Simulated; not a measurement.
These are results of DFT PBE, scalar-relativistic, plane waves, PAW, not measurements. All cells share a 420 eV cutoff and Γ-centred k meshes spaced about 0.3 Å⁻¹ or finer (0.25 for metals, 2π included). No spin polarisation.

These are static total energies at zero pressure.

Two relaxed structures of MgCl₄:

A. Space group R-3m (No. 166), trigonal, a = 3.751 Å, c = 36.291 Å. Around Mg lie 6 Cl at 2.55 Å; Cl on its first site is surrounded by 3 Mg at 2.55 Å; Cl on its second site has 1 Cl at 2.00 Å.

B. Space group Immm (No. 71), orthorhombic, a = 3.547 Å, b = 8.456 Å, c = 11.957 Å. Around Mg lie 4 Cl at 2.42 Å; around Cl on its first site lies 1 Cl at 2.01 Å; Cl on its second site has 2 Mg at 2.42 Å.

Problem. Which is lower in energy, and by how much?

Solution. A is lower, by 111 meV/atom. A has space group R-3m (No. 166), 29.5 Å³/atom and a gap of 1.94 eV on its mesh; B has space group Immm (No. 71), 35.9 Å³/atom and a gap of 2.17 eV. Counting Cl atoms around Mg (those within 1.25 times the shortest such distance or 1.15 times the sum of covalent radii, 1.27 where that leaves under three), A has Mg 6 and B has Mg 4. A and B both hold Cl–Cl pairs. Both come from trial cells of a structure search, whose lowest cell (P1, 32.8 Å³/atom) lies 26 meV/atom below the lower of the two.

Weakly bound directions are ill-defined at this level, which has no dispersion term (R-3m, Immm), and this can change margins and order among such cells. Kohn–Sham gaps at this level usually fall short of measured ones. With atoms moved at random, A (by 26 meV/atom) fell into a lower structure. B had no clear such test and can be a saddle point. Some types were kept out of the candidates beforehand, so the set may lack a known form.

Cost: 3 of the runs behind this (PBE cell relaxation; inputs of 5 to 10 atoms) took 49 s to 11 min of wall time each, on one thread of AMD EPYC 9R45 (Zen 5). Launch command: `dft run input.yaml --threads 1 --pin off --max-ram 2560MiB --backend cpu --events-out ev --progress --plain --runs-dir out`. The hosts were shared, and the program was a development build.
